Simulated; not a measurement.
# LiAl: the cost of one run

Computed with an electronic-structure code (DFT PBE, scalar-relativistic, plane waves, PAW, unless a step's input says otherwise).

## Step 1: The structure to begin with

The structure is cubic, space group Fd-3m (No. 227). The conventional cell has a = 6.327 Å, b = 6.327 Å, c = 6.327 Å, α = 90.00°, β = 90.00°, γ = 90.00°. Around Li (site symmetry -43m) lie 4 Li at 2.74 Å and 4 Al at 2.74 Å. Al (site symmetry -43m) has 4 Li at 2.74 Å and 4 Al at 2.74 Å as nearest neighbours.

Structure file:

```
Li Al
1.0
     0.00000    3.16339    3.16339
     3.16339    0.00000    3.16339
     3.16339    3.16339    0.00000
Li Al
2 2
Direct
  0.25000 0.25000 0.25000
  0.00000 0.00000 0.00000
  0.75000 0.75000 0.75000
  0.50000 0.50000 0.50000
```

The structure comes from the Materials Project (structure only).

## Step 2: Another functional, on a distorted cell: r2SCAN

The change: strain xx, yy, zz, yz, xz, xy = -3.6, -3.6, -3.6, +0.0, +0.0, +0.0 %.

The input, input.yaml:

```yaml
crystal:
  lattice:
    - [0.0, 3.0497636446, 3.0497636446]
    - [3.0497636446, 0.0, 3.0497636446]
    - [3.0497636446, 3.0497636446, 0.0]
  atoms:
    - { symbol: Li, position: [0.25, 0.25, 0.25] }
    - { symbol: Li, position: [0.0, 0.0, 0.0] }
    - { symbol: Al, position: [0.75, 0.75, 0.75] }
    - { symbol: Al, position: [0.5, 0.5, 0.5] }
basis:
  ecutwfc: 500
kpoints:
  mp_grid: { grid: [12, 12, 12] }
hamiltonian:
  xc: r2scan
scf:
  occupations: { method: gaussian, width: 0.1 }
output:
  forces: true
  stress: true
  eigenvalues: true
```

Q: Estimate wall time and peak memory on 1 thread of an x86-64 CPU, shared host.

About 4.5 s, with a peak of 0.55 GiB.
